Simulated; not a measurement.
All numbers below come from DFT PBE, scalar-relativistic, plane waves, PAW. Cutoff 420 eV, Γ-centred meshes of about 0.25 Å⁻¹ or finer for metals and 0.3 Å⁻¹ for insulators (2π included), Gaussian smearing. No spin polarisation.

Relaxed structures of Si₄C, with energies over the first row. Coordination counts Si atoms around C (those within 1.25 times the shortest such distance or 1.15 times the sum of covalent radii; a plus sign parts nearer from farther groups).

| # | form | sites | V (Å³/atom) | coordination | ΔE (meV/atom) |
| --- | --- | --- | --- | --- | --- |
| 1 | I4_1/a | Si 16f; C 4a | 15.9 | C 4 | 0 |
| 2 | I4_1/amd | Si 8e, 8e; C 4a | 16.0 | C 4 | 172 |

A further structure, relaxed alike:

```cif
data_structure
_symmetry_space_group_name_H-M 'R3m:H'
_symmetry_Int_Tables_number 160
_cell_length_a 3.5393
_cell_length_b 3.5393
_cell_length_c 44.5798
_cell_angle_alpha 90.000
_cell_angle_beta 90.000
_cell_angle_gamma 120.000
_cell_volume 483.61
loop_
_atom_site_label
_atom_site_type_symbol
_atom_site_symmetry_multiplicity
_atom_site_Wyckoff_symbol
_atom_site_fract_x
_atom_site_fract_y
_atom_site_fract_z
_atom_site_occupancy
Si1 Si 3 a 0.66667 0.33333 0.12259 1
Si2 Si 3 a 0.66667 0.33333 0.17538 1
Si3 Si 3 a 0.00000 0.00000 0.01208 1
Si4 Si 3 a 0.33333 0.66667 0.06755 1
Si5 Si 3 a 0.33333 0.66667 0.27100 1
Si6 Si 3 a 0.33333 0.66667 0.32337 1
Si7 Si 3 a 0.00000 0.00000 0.19686 1
Si8 Si 3 a 0.00000 0.00000 0.24942 1
C1 C 3 a 0.00000 0.00000 0.05503 1
C2 C 3 a 0.33333 0.66667 0.11005 1
```

Problem. Place it among the others.

Solution. It is the highest, 186 meV/atom above row 1, with space group R3m (No. 160) and 16.1 Å³/atom. Counting Si atoms around C, this cell has C 1+3 and row 1 has C 4. This cell holds Si–Si nets (shortest 2.26 Å); row 1 holds Si–Si bonds in all directions (shortest 2.34 Å). Si on its first site is surrounded by 3 C at 2.12 Å and 1 Si at 2.35 Å; Si on its second site has 4 Si at 2.26–2.35 Å; Si on its third site has 1 C at 1.91 Å and 3 Si at 2.27 Å; C on its first site is surrounded by 1 Si at 1.91 Å and 3 Si at 2.12 Å; 6 more sites not described.

Even the lowest cell shown lies +0.10 eV/atom against the elements' standard structures at this level. The k mesh leaves some 4 meV/atom of noise in the energy of each metallic cell. Trial moments fell under 0.15 μB along the way in I4_1/amd and R3m; another start might hold them. With atoms moved at random, row 1 came back. Row 2 and the further cell had no clear such test and can be saddle points. Some candidate types were left out of the draw beforehand, so a known form may be missing.

Wall time of the runs, where recorded: PBE single point (4 runs, 10 atoms), 34 to 50 s each on one thread; PBE cell relaxation (3 runs, 10 atoms), 42 s to 6.8 min each on one thread; PBE phonon run, 15 min on 3 threads. They ran on Intel Xeon at 2.7 GHz. Launch command of the longest: `dft run input.yaml --threads 3 --pin off --max-ram 7680MiB --backend cpu --events-out ev --progress --plain --runs-dir out`. This isn't a like-for-like benchmark. The hosts were shared, so the times are rough. The program was a development build.
